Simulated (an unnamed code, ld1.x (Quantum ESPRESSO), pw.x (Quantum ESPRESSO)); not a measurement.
chromium: does the TM potential hold in the solid?

* Element: Cr (Z = 24)
* Generator: ld1.x (Quantum ESPRESSO) 7.5
* Type: norm-conserving Troullier–Martins (Kleinman–Bylander form)
* Functional: PBE
* Relativity: scalar-relativistic
* Frozen core: [Ar]
* Valence charge: 6
* Reference configuration: 3d3 4s0 4p0 (charge +3)
* Partial waves: 4p (bound, empty): rc 2.45 bohr; 3d (bound): rc 1.65 bohr; 4s (bound, empty): rc 2.25 bohr
* Local potential: the s channel
* Core correction: none

Atomic tests: cutoffs needed: 90 Ry and 100 Ry (the cutoffs (Ry, on a coarse ladder) from which the occupation-weighted sum of valence levels, in a spherical-Bessel basis at the reference potential, stays within 10 and 1 mRy of its value at 400 Ry); ghost test: no extra level below or beside the all-electron valence levels (p, d, s, f tested) (spherical-Bessel basis up to 400 Ry, 20 bohr box); largest excitation error: -896 meV (all-electron minus pseudo) for 3d5 4s0 4p0, out of 7 test configurations.

Crystal test: bcc Cr in pw.x 7.5, no spin, 16³ k-points, Fermi–Dirac smearing 0.01 Ry, cutoffs 120/480 Ry. The reference is all-electron LAPW (unnamed code) with the same functional, mesh and smearing; V0 and B0 come from Birch–Murnaghan fits to the pressures at five volumes. Errors are pseudo minus all-electron; Δ is the rms difference of the E(V) curves that follow from these fits, minima aligned, over ±6 % about the mean V0. Mesh and smearing are coarse, so the numbers serve the comparison and aren't converged zero-temperature values; the lattice is a test structure that the element need not adopt. Spin polarisation and strong correlation are left out, which matters for this element.

All-electron: a0 = 2.849 Å (V0 = 11.56 Å³/atom), B0 = 256.7 GPa.

**Question.** How far does the potential miss the all-electron equation of state?

**Answer.** mean pressure error (GPa): -27.09. The pressure does not cross zero within the volumes sampled, so no fit is given. The largest radius (2.45 bohr) exceeds half the bond length (2.33 bohr), so the spheres overlap, which is one possible source of error among others. This is a poor potential for the solid.

| V (Å³/atom) | P all-electron (GPa) | P pseudo (GPa) |
| --- | --- | --- |
| 10.998 | 14.15 | -16.21 |
| 11.288 | 6.38 | -22.30 |
| 11.577 | -0.44 | -27.47 |
| 11.866 | -6.41 | -31.87 |
| 12.156 | -11.64 | -35.58 |

**Question.** At the middle volume, how do free energy and pressure move when the wave cutoff is lowered (ecutrho kept at four times it)?

**Answer.**

| cutoff (Ry) | shift of F (meV/atom) | shift of P (GPa) |
| --- | --- | --- |
| 54 | +5527.3 | -322.54 |
| 72 | +511.7 | -51.97 |
| 96 | +4.4 | -0.79 |

The run at the middle volume (145 k-points, 23 iterations) took about 64 s on one core of a shared host (Neoverse-V2, 96 threads, 742 GiB, load 42).
